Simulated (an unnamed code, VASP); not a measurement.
Two plane-wave programs on BeH

```xyz
2
Lattice="0.0000 2.0986 2.0986 2.0986 0.0000 2.0986 2.0986 2.0986 0.0000" Properties=species:S:1:pos:R:3 pbc="T T T"
Be    0.0000    0.0000    0.0000
H     2.0986    2.0986    2.0986
```

Alike in both runs: task single point; functional PBE; k mesh 14 × 14 × 14; no spin polarisation.

```csv
,VASP,unnamed code
version,VASP 6.6.1,unnamed code
potentials or method,"VASP PAW PBE potentials, release 64 (Be, H)",PAW plane waves
plane-wave cutoff (eV),520,420
occupations,"fermi-dirac, width 0.1 eV",fermi-dirac
valence electrons in the cell,3,3
```

|  | VASP | unnamed code | unnamed code less VASP |
| --- | --- | --- | --- |
| pressure (GPa) | -22.3 | -22.2 | +0.09 |

Caveats: so large a pressure means that the cell lies far from this level's equilibrium, or that cutoff or potentials fall short (VASP).
